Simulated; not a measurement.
**Ionic part of the dielectric constant of MgZn$_{2}$O$_{3}$, mode by mode**

Computed with DFT PBE, scalar-relativistic, plane waves, PAW. Plane waves to 420 eV; Γ-centred k mesh 12×12×12; fixed occupations. No spin polarisation. Phonons by linear response, acoustic sum rule imposed.

Space group I4/mmm (No. 139), tetragonal, a = 3.049 Å, c = 12.896 Å. Mg has 6 O at 2.13–2.16 Å; Zn is surrounded by 6 O at 2.16 Å; O on a site of symmetry 4mm has 1 Mg at 2.13 Å and 5 Zn at 2.16 Å; O on a site of symmetry 4/mmm is surrounded by 4 Mg at 2.16 Å and 2 Zn at 2.16 Å.

It was reached by relaxing an invented guess, and it needn't be the stable form of this composition.

The primitive cell has V = 59.93 Å³ and ε∞,yy = 4.731. Each polar mode adds Δε = (4.92064×10⁷/V)·S/ν² along y, with S its oscillator strength in e²/amu, ν in cm⁻¹ and V in Å³.

Task: From these modes, find each Δε and ε0,yy.
```json
{"ν (cm⁻¹)": "170.71", "S_yy (e²/amu)": "0.1644"}
{"ν (cm⁻¹)": "261.61", "S_yy (e²/amu)": "1.103"}
{"ν (cm⁻¹)": "353.09", "S_yy (e²/amu)": "0.07799"}
```

Result:
```tsv
ν (cm⁻¹)	Δε
170.71	4.63
261.61	13.23
353.09	0.51
```

The sum is 18.37, so ε0,yy = 23.10; the run's tensor has 23.11.

Task: Where do the longitudinal modes lie for a wave vector along y?

Result: At 182.89, 346.67, 549.65 cm⁻¹. The Lyddane–Sachs–Teller product Π(ν_LO/ν_TO)² = 4.88 agrees with ε0/ε∞ = 4.88.

Run time: a run of the PBE phonon calculation behind this took 8.3 min of wall time on 4 threads of Intel Xeon 6975P-C (Granite Rapids), with a peak memory of 3.9 GiB. Command: `dft run input.yaml --threads 4 --pin off --max-ram 8192MiB --backend cpu --events-out ev --progress --plain --runs-dir out`. The host was shared, and the program was a development build.
